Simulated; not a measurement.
# Relaxation of TiAl2, part 2 of 2

Aim: in TiAl2, a borrowed structure type, volume estimated, relax cell and atoms, then read levels, charges and fields where it ends.

DFT, PBE, with U_eff = 2.28 eV on Ti d, spin-orbit coupling, plane waves, PAW. Relaxing cell and atoms.

## Step 4: More of the same log

The log, continued:

```text
relax step  12: F+E_penalty+E_count = -7145.33304560 eV  Δ(F+E_penalty+E_count) = -6.446e-2 eV  max|allowed force component| = 8.962e-4 eV/Å  Δτ_max = 0.0000 Å  P = +0.794 GPa  Ω = 125.919 Å³  stress off target by 1.11e0 GPa  SCF on the basis re-selected at this cell (its energy is not comparable with the rows above)  (9 SCF iters)
relax step  13: F+E_penalty+E_count = -7145.33612900 eV  Δ(F+E_penalty+E_count) = -3.083e-3 eV  max|allowed force component| = 1.922e-2 eV/Å  Δτ_max = 0.0102 Å  P = +0.074 GPa  Ω = 127.132 Å³  energy of the carried Pulay correction = -3.045e-4 eV  (9 SCF iters, dr2 threshold 6.00e-7 eV, accepted)
relax step  14: F+E_penalty+E_count = -7145.33630899 eV  Δ(F+E_penalty+E_count) = -1.800e-4 eV  max|allowed force component| = 8.024e-4 eV/Å  Δτ_max = 0.0088 Å  P = +0.000 GPa  Ω = 127.260 Å³  energy of the carried Pulay correction = -3.383e-4 eV  (8 SCF iters, dr2 threshold 2.77e-8 eV, accepted)
Projection manifold: j_resolved (fully-relativistic pseudo-atomic orbitals)
iter 1 solved again at ethr=7.65e-8 eV; its pass at ethr=3.10e-3 eV (dr2=2.75e-5 eV) is discarded
SCF iter   1: F=—  HF=-7145.336545 eV  |F-HF|=—  |Δ(HF+E_count)|=         —  Δρ=6.51e-5  dr2=1.22e-7  dr2_m=2.76e-8  ethr=7.65e-8  |M|=2.10e0 ∫|m|=2.34e0 μB  |m|>n=0.0e0 m-floor=0.0e0 τ_xc=1.2e-2 mc-row=0.0e0  β_m=0.30  ⟨swp⟩=4.0  Hψ=46636  notcnv=0
spin=Noncollinear: Kerker preconditioning applied to the charge; magnetization (m_x, m_y, m_z) channels mix plain (no charge-response kernel on spin).
SCF iter   2: F=—  HF=-7145.336634 eV  |F-HF|=—  |Δ(HF+E_count)|=   8.91e-5  Δρ=4.58e-5  dr2=6.04e-8  dr2_m=1.43e-8  ethr=3.39e-10  |M|=2.10e0 ∫|m|=2.34e0 μB  |m|>n=0.0e0 m-floor=0.0e0 τ_xc=1.2e-2 mc-row=0.0e0  β_m=0.65  ⟨swp⟩=2.2  Hψ=8897  notcnv=0
SCF iter   3: F=—  HF=-7145.336670 eV  |F-HF|=—  |Δ(HF+E_count)|=   3.60e-5  Δρ=4.04e-6  dr2=3.24e-8  dr2_m=5.14e-10  ethr=1.68e-10  |M|=2.10e0 ∫|m|=2.34e0 μB  |m|>n=0.0e0 m-floor=0.0e0 τ_xc=1.2e-2 mc-row=0.0e0  β_m=0.50  ⟨swp⟩=2.0  Hψ=8384  notcnv=0
SCF iter   4: F=—  HF=-7145.336670 eV  |F-HF|=—  |Δ(HF+E_count)|=   4.87e-8  Δρ=1.02e-6  dr2=5.53e-10  dr2_m=3.05e-10  ethr=9.01e-11  |M|=2.10e0 ∫|m|=2.34e0 μB  |m|>n=0.0e0 m-floor=0.0e0 τ_xc=1.2e-2 mc-row=0.0e0  β_m=0.75  ⟨swp⟩=1.9  Hψ=6732  notcnv=0
SCF iter   5: F=—  HF=-7145.336670 eV  |F-HF|=—  |Δ(HF+E_count)|=   1.53e-9  Δρ=1.02e-6  dr2=5.53e-10  dr2_m=3.03e-10  ethr=1.00e-12  |M|=2.10e0 ∫|m|=2.34e0 μB  |m|>n=0.0e0 m-floor=0.0e0 τ_xc=1.2e-2 mc-row=0.0e0  β_m=0.88  ⟨swp⟩=9.7  Hψ=30361  notcnv=0
SCF iter   6: F=-7145.336670 eV  HF=-7145.336670 eV  |F-HF|=6.00e-11  |Δ(HF+E_count)|=  7.02e-10  Δρ=5.12e-7  dr2=2.13e-10  dr2_m=7.64e-11  ethr=1.00e-12  |M|=2.10e0 ∫|m|=2.34e0 μB  |m|>n=0.0e0 m-floor=0.0e0 τ_xc=1.2e-2 mc-row=0.0e0  ⟨swp⟩=4.8  Hψ=29126  notcnv=0
SCF 16 converged in 6 iterations: F = -7145.336670 eV  dr2 = 2.13e-10
relax step  15: F+E_penalty+E_count = -7145.33667030 eV  Δ(F+E_penalty+E_count) = -3.613e-4 eV  max|allowed force component| = 8.031e-4 eV/Å  Δτ_max = 0.0000 Å  P = +0.000 GPa  Ω = 127.260 Å³  stress off target by 3.53e-3 GPa  SCF on the basis re-selected at this cell (its energy is not comparable with the rows above)  (6 SCF iters)
basis re-selected at this cell: Δ(F+E_penalty+E_count) = -3.613e-4 eV, ΔP = -0.000 GPa vs the last step (what re-selecting the basis moved, of the pressure what is left beyond the Pulay correction that the steps carried, after the strain that the cell walked since its last selection, with what the two solves' SCF thresholds leave and, on support functions, any second-order correction that the steps lacked; it is no measure of the basis error at this ecutwfc). This SCF's stress stands 3.53e-3 GPa from its target on what of the cell is left free (relax.cell.stress_tol is 5.00e-2 GPa) and its largest allowed force component is 8.03e-4 eV/Å (relax.f_tol is 1.00e-2 eV/Å): within both
WARN: the relaxation ended near the 16 symmetry operations of its rattled start. A stable structure does so, and so can a saddle point along a move or strain that wasn't checked. `relax.random_displacement` or `relax.escape_saddle: true` tries the moves, and a distorted `crystal.lattice` a strain
SCF converged after 6 iterations
Magnetization: |M| = 2.0983 μB,  M = (+0.0002, +0.0024, +2.0983) μB
Absolute magnetization: 2.3458 μB (∫|m|, with the PAW one-centre terms)
  site 0: m = (+0.0001, +0.0009, +0.8281) μB, |m| = 0.8281 μB  (R = 1.14 Å)
  site 1: m = (+0.0001, +0.0009, +0.8281) μB, |m| = 0.8281 μB  (R = 1.14 Å)
  site 2: m = (-0.0000, -0.0000, -0.0014) μB, |m| = 0.0014 μB  (R = 1.14 Å)
  site 3: m = (-0.0000, -0.0000, -0.0014) μB, |m| = 0.0014 μB  (R = 1.14 Å)
  site 4: m = (-0.0000, -0.0000, -0.0014) μB, |m| = 0.0014 μB  (R = 1.14 Å)
  site 5: m = (-0.0000, -0.0000, -0.0014) μB, |m| = 0.0014 μB  (R = 1.14 Å)
Free energy (F): -7145.336670 eV
Harris-Foulkes:  -7145.336670 eV  (|F-HF|=6.00e-11)
Internal energy: -7145.228456 eV  (E = F + TS)
E sigma→0 (E₀):  -7145.282563 eV
Entropy (-TS):   -0.108214 eV (-18.036 meV/atom)
Fermi energy:    6.729806 eV
--- Per-component energies (eV) ---
  E_band       = -438.082069
  E_kinetic    = 628.826096
  E_local      = -2965.654419  (includes V_loc(G=0)·N_el)
  E_nonlocal   = 59.264868
  E_hartree    = 1274.794610
  E_xc         = -349.979740
  E_vxc        = -354.447239  (∫ρ·V_xc dr)
  E_hubbard    = 4.042512  (on-site DFT+U / exact-exchange correction)
  E_vhub       = 1.453098  (the Hubbard potential's part of the band-sum identity)
  E_paw        = -3965.452052  (= ΣΔE_a)
  E_vpaw       = -357.113205  (= ΣTr[D̂ρ^β])
  E_aug_tail   = 0.000236  (compensation charges beyond the density's cutoff)
  E_ewald      = -1831.070566
  E_smearing   = -0.108214  (= −TS)
  E_closure    = 0.000000  (closes the sum)
  Σ components = -7145.336670   (vs F -7145.336670, Δ=0.00e0)
--- Hubbard shell moments (per corrected site; Tr N, ν in electrons; μ in μ_B) ---
  shell 0: Tr N=2.9087  μ_S=(+0.0001, +0.0012, +1.0463)  μ_L=(-0.0000, -0.0000, -0.0140)  μ=(+0.0001, +0.0011, +1.0323)  ν=0.0245 along (+0.000, +0.001, +1.000)
  shell 1: Tr N=2.9087  μ_S=(+0.0001, +0.0012, +1.0463)  μ_L=(-0.0000, -0.0000, -0.0140)  μ=(+0.0001, +0.0011, +1.0323)  ν=0.0245 along (+0.000, +0.001, +1.000)
--- Forces (eV/Å), atoms counted from 1 ---
  atom   1  Ti     0.00007071    -0.00013220    -0.00009567
  atom   2  Ti     0.00004194     0.00012784    -0.00000376
  atom   3  Al    -0.00079542    -0.00032726    -0.00008349
  atom   4  Al     0.00080303    -0.00038402    -0.00003821
  atom   5  Al     0.00053061     0.00048250     0.00013406
  atom   6  Al    -0.00065104     0.00023347     0.00008718
  max |Σ_I F_I| component: 3.30e-7 eV/Å
--- Stress (GPa, compression-positive) ---
       -0.002759       0.000186       0.000182
        0.000186      -0.000010      -0.000015
        0.000183      -0.000016       0.003521
  P = ⅓ Tr σ = 0.0003 GPa (0.003 kbar)
--- Band table (eV; the first three rows and the last of 125) ---
  k-point 0: bands = ["-50.4904", "-50.4319", "-49.7312", "-49.6734", "-27.0764", "-27.0637", "-27.0509", "-26.7139", "-26.5775", "-26.5217", "-26.1436", "-26.0702", "-25.9590", "-25.8806", "-25.8238", "-25.5330", "-1.4783", "-1.3515", "2.1761", "2.5547", "3.7619", "3.7709", "3.9689", "3.9781", "4.5840", "5.1181", "5.1343", "5.2504", "5.2650", "5.4265", "5.4444", "5.4837", "5.5007", "5.9283", "6.2684", "6.6461", "6.8824", "6.9650", "7.2609", "7.4060", "7.5956", "7.6636", "7.8710", "7.9013", "8.1133", "8.4297", "9.0692", "9.0931"]
  k-point 1: bands = ["-50.4904", "-50.4318", "-49.7312", "-49.6737", "-27.0769", "-27.0638", "-27.0507", "-26.7141", "-26.5780", "-26.5215", "-26.1434", "-26.0705", "-25.9591", "-25.8811", "-25.8236", "-25.5330", "-1.2238", "-1.0959", "1.7863", "2.0287", "3.6269", "3.8135", "3.8774", "4.0771", "4.2349", "4.6564", "5.0151", "5.1125", "5.2668", "5.2878", "5.3445", "5.3776", "5.4178", "5.7186", "6.0627", "6.8047", "6.9827", "7.3965", "7.4672", "7.6473", "7.9758", "8.1279", "8.1433", "8.1948", "8.3287", "8.9532", "9.0485", "9.0875"]
  k-point 2: bands = ["-50.4903", "-50.4316", "-49.7313", "-49.6741", "-27.0776", "-27.0641", "-27.0505", "-26.7144", "-26.5789", "-26.5212", "-26.1432", "-26.0711", "-25.9594", "-25.8820", "-25.8233", "-25.5331", "-0.5383", "-0.3838", "0.7893", "0.8820", "3.4352", "3.5995", "4.0395", "4.1103", "4.1450", "4.2859", "4.5123", "5.0973", "5.1506", "5.3247", "5.3467", "5.6475", "5.6597", "5.7105", "5.8739", "6.3869", "6.6771", "6.7998", "7.7234", "7.9724", "7.9944", "8.1524", "8.3258", "8.6470", "9.0057", "9.0081", "9.0893", "9.1796"]
  k-point 124: bands = ["-50.4844", "-50.4369", "-49.7267", "-49.6807", "-27.0740", "-27.0521", "-27.0269", "-26.7420", "-26.5731", "-26.5268", "-26.1417", "-26.0851", "-25.9197", "-25.8761", "-25.8290", "-25.5748", "-0.6616", "-0.5322", "1.5012", "1.6555", "2.4878", "2.6311", "3.2533", "3.4248", "4.1485", "4.7937", "5.0726", "5.4144", "5.4526", "5.5210", "5.6727", "5.7063", "5.9587", "6.0791", "6.0877", "6.5143", "6.7420", "6.9904", "7.3034", "7.5075", "7.8753", "8.4465", "8.6558", "8.7749", "8.8257", "8.9616", "9.0755", "9.1066"]
Occupation matrices written to <dir>
--- Relaxed structure (13 steps of the walk, 13 accepted, 2 SCFs on fresh bases) ---
  F+E_penalty+E_count = -7145.33667030 eV   max|allowed force component| = 8.031e-4 eV/Å   (the final SCF, on the basis selected at the relaxed cell)
  cell:  # Å, volume = 127.2599 Å³
    - [-9.779037690868348e-6, 1.3898720879635964e-6, 5.63977445330256]
    - [3.3606217215089162, -3.3572265994921255, 2.8198808523984193]
    - [3.3606235453521314, 3.357218644295663, -2.819893017544136]
  atoms:
    - { symbol: Ti, position: [0.25137463654121645, -0.0005973239382147438, 0.0008759547757182685] }
    - { symbol: Ti, position: [0.7513662938149444, -0.0005900774003949413, 0.0008738840308834381] }
    - { symbol: Al, position: [0.7514859916246182, 0.49941497803297835, 1.0011088684736908] }
    - { symbol: Al, position: [0.2514984681235007, -0.0008586075564407865, 0.5008666402408074] }
    - { symbol: Al, position: [0.2512762724033468, 0.49941011014550596, 0.00070112887651288] }
    - { symbol: Al, position: [0.7513216657331423, 0.9995063213440964, 0.5008815914056411] }
--- Löwdin populations: 6 sites ---
  site symbol       q [e]
     0     Ti     11.3754
     1     Ti     11.3754
     2     Al      3.2613
     3     Al      3.2613
     4     Al      3.2613
     5     Al      3.2613
  spilling = 0.005672 (of n_electrons = 36.000000)
--- Bader charges: 6 sites ---
  site symbol  charge [e]  shift [e]  m_x [muB]  m_y [muB]  m_z [muB]
     0     Ti      0.7983     0.0019     0.0001     0.0011     0.9611
     1     Ti      0.7982     0.0019     0.0001     0.0011     0.9611
     2     Al     -0.3991     0.0009     0.0000     0.0001     0.0440
     3     Al     -0.3991     0.0009     0.0000     0.0001     0.0440
     4     Al     -0.3991     0.0009     0.0000     0.0001     0.0440
     5     Al     -0.3991     0.0009     0.0000     0.0001     0.0440
  estimated error of the sums over rays = 6.7e-4 e
```

Wall time 19 min (2 threads of Intel Xeon 6975P-C (Granite Rapids), shared host); peak memory 2.6 GiB.

Relaxation path:

```
step  energy from step 1 (eV/cell)  largest force component (eV/Å)  pressure (GPa)  volume (Å³)
   1                        0.0000                          0.1540           24.38        92.31
   2                       -1.2679                          0.1034            8.21       105.37
   3                       -1.5711                          0.1673            1.62       114.23
   4                       -1.8523                          0.2440           -1.55       121.12
   5                       -2.0896                          0.3676           -0.67       122.28
   6                       -2.2066                          0.1423            3.27       120.12
   7                       -2.3343                          0.0772           -0.11       125.62
   8                       -2.3674                          0.0203            0.28       125.26
   9                       -2.3710                          0.0008            0.04       125.81
  10                       -2.3713                          0.0002            0.00       125.91
  11                       -2.3713                          0.0009            0.00       125.92
  12                       -2.4358                          0.0009            0.79       125.92
  13                       -2.4389                          0.0192            0.07       127.13
  14                       -2.4390                          0.0008            0.00       127.26
  15                       -2.4394                          0.0008            0.00       127.26
```

Step 1 is the start, which the program shook by about 0.01 Å to leave a possible saddle point. Steps 12, 15 repeat the geometry before on a plane-wave basis chosen anew for that cell, so the energy can jump there without any move; the table keeps such jumps.

| input's cell | before | after | change |
| --- | --- | --- | --- |
| a (Å) | 4.923 | 5.640 | +14.6 % |
| b (Å) | 4.981 | 5.524 | +10.9 % |
| c (Å) | 4.981 | 5.524 | +10.9 % |
| α (°) | 104.13 | 105.06 | +0.93° |
| β (°) | 119.61 | 120.69 | +1.08° |
| γ (°) | 60.39 | 59.31 | -1.08° |
| volume (Å³/atom) | 15.38 | 21.21 | +37.9 % |

The largest move, 0.87 Å, apart from the change of the cell, is shared by several atoms, Al4 among them.

## Step 5: Total and projected density of states

Counts of states in windows (eV from the Fermi level; Gaussian smearing of 0.1 eV), total and projected:

```
from    to  total  Al s  Al p  Ti s  Ti d
-4.5  -4.0   0.96  0.41  0.33  0.05  0.15
-4.0  -3.5   0.74  0.30  0.26  0.04  0.13
-3.5  -3.0   1.20  0.37  0.46  0.08  0.28
-3.0  -2.5   1.05  0.20  0.47  0.07  0.29
-2.5  -2.0   1.21  0.15  0.64  0.08  0.33
-2.0  -1.5   1.87  0.14  1.00  0.09  0.62
-1.5  -1.0   3.53  0.12  1.81  0.05  1.49
-1.0  -0.5   3.18  0.10  1.37  0.02  1.62
-0.5   0.0   1.25  0.03  0.52  0.01  0.65
 0.0   0.5   1.89  0.05  0.65  0.03  1.11
 0.5   1.0   1.20  0.01  0.32  0.03  0.78
 1.0   1.5   1.98  0.02  0.39  0.04  1.46
 1.5   2.0   2.27  0.08  0.48  0.05  1.55
```

The bands computed are complete only to about 2.4 eV above the Fermi level.

## Step 6: Who holds the electrons, and the spin

Gathered by element (positive charge: electrons given up): Löwdin charges also hold the electrons that the projection spills.

```
element  atoms  Bader charge (e)  Bader volume (Å³)  Löwdin charge (e)  Bader moment, size (μB)
     Ti      2             +0.80               13.6              +0.62                     0.96
     Al      4             -0.40               25.0              -0.26                     0.04
```

Löwdin charges rest on a small set of atomic orbitals that misses 0.6 % of the electrons, so they need not add up to the cell's charge and can differ from Bader's even in sign.

The main site moments: Ti1 along (0.00, 0.00, 1.00), Ti2 along (0.00, 0.00, 1.00).

## Step 7: Fields in real space

Maps in the plane spanned by a and b at height 0.001 along c (axes of the input's cell), one cell: a runs left to right (17 points from zero), b bottom to top (17 points), 59° apart. These are the smooth PAW fields, not the true ones near the nuclei. The spin map shows the z component.

Valence density. Ten steps from '0' (0.07 e/Å³) to '9' (10.20 e/Å³), finer at the low end (step k begins (100^(k/10) - 1)/99 of the way up):
```
22379985212589973
21236875211257863
22222443222223442
22222222222222222
22222211122222111
22212221122112211
22100122121000121
22100012221000012
22100001222100012
21210001222210012
21122112211222122
21112222211122222
22222222222222222
22443222223442222
23687521124786321
23799852125899732
12599983223799962
```

Spin density, at every second point. Values in e/Å³, 9 rows by 9 columns:
```
 0.10  0.15  0.40  0.33  0.12  0.12  0.33  0.41  0.15
 0.02  0.03  0.03  0.17  0.02  0.03  0.02  0.17  0.03
 0.02  0.01  0.01  0.03  0.02  0.01  0.01  0.02  0.03
 0.00  0.00  0.00  0.00  0.00  0.00  0.00  0.00  0.00
-0.01 -0.01  0.00  0.00 -0.01 -0.01  0.00  0.00 -0.01
 0.01  0.01  0.00  0.00  0.01  0.01  0.01  0.00  0.01
 0.02  0.07  0.03  0.01  0.01  0.06  0.04  0.01  0.01
 0.06  0.08  0.22  0.06  0.06  0.05  0.37  0.06  0.06
 0.11  0.40  0.69  0.59  0.12  0.22  0.63  0.62  0.15
```

Atoms within 0.2 Å of the plane, in fractions of a and b: Ti at (0.25, 1.00), Ti at (0.75, 1.00), Al at (0.75, 0.50), Al at (0.25, 0.50).

At the density minimum on some short contacts:

```
contact  length (Å)  minimum at (fraction)  density (e/Å³)
Ti1–Al3       2.762             none clear               –
Al3–Al5       2.820             none clear               –
Ti1–Ti2       2.820                   0.50           0.221
```

```
fraction  Ti1–Al3  Al3–Al5  Ti1–Ti2
     0.2     4.42     0.13     4.32
     0.3    0.905    0.223    0.867
     0.4    0.286    0.241    0.283
     0.5    0.235    0.232    0.221
     0.6    0.256    0.241    0.282
     0.7    0.239    0.223    0.868
     0.8    0.134     0.13     4.32
```

(Smooth valence density in e/Å³ at fractions of each contact.)

## Step 8: What came out

The summary covers parts 1 to 2.

```
                                                 quantity                                                                        value
                                                    moves                                                                           12
                                            energy gained                                                               395.8 meV/atom
                                             largest move                                                                  0.87 Å (Al)
                     space group (0.01 Å), before / after                                                              I4/mcm / P4/mmm
                                                     cell  a = 5.640 Å, b = 5.524 Å, c = 5.524 Å, α = 105.06°, β = 120.69°, γ = 59.31°
                                                   volume                                                      21.21 Å³/atom (+37.9 %)
                                      pressure at the end                                                                     0.00 GPa
                                                character                                                                        metal
density of states, mean within 0.25 eV of the Fermi level                                                          3.3 per eV per cell
                                            Bader charges                                                         Ti +0.80, Al -0.40 e
                                               net moment                                                             2.10 μB per cell
                                           largest moment                                                  0.96 μB on Ti (Bader basin)
```

The volume grew by 37.9 %, and the largest move of an atom is 0.87 Å apart from the change of the cell; the energy fell by 395.8 meV per atom. Within 0.01 Å the space group went from I4/mcm to P4/mmm. The cell is metallic; within 0.25 eV of the Fermi level the density of states averages 3.3 per eV per cell, mostly Ti d (58 %) and Al p (36 %). Ti loses most charge (+0.80 e on average) and Al gains most (-0.40 e). The largest spin moment is 0.96 μB on Ti, and the net moment 2.10 μB per cell.

Limits of this run: the program displaced the start to leave a saddle point; one start, so the state may not be the lowest.
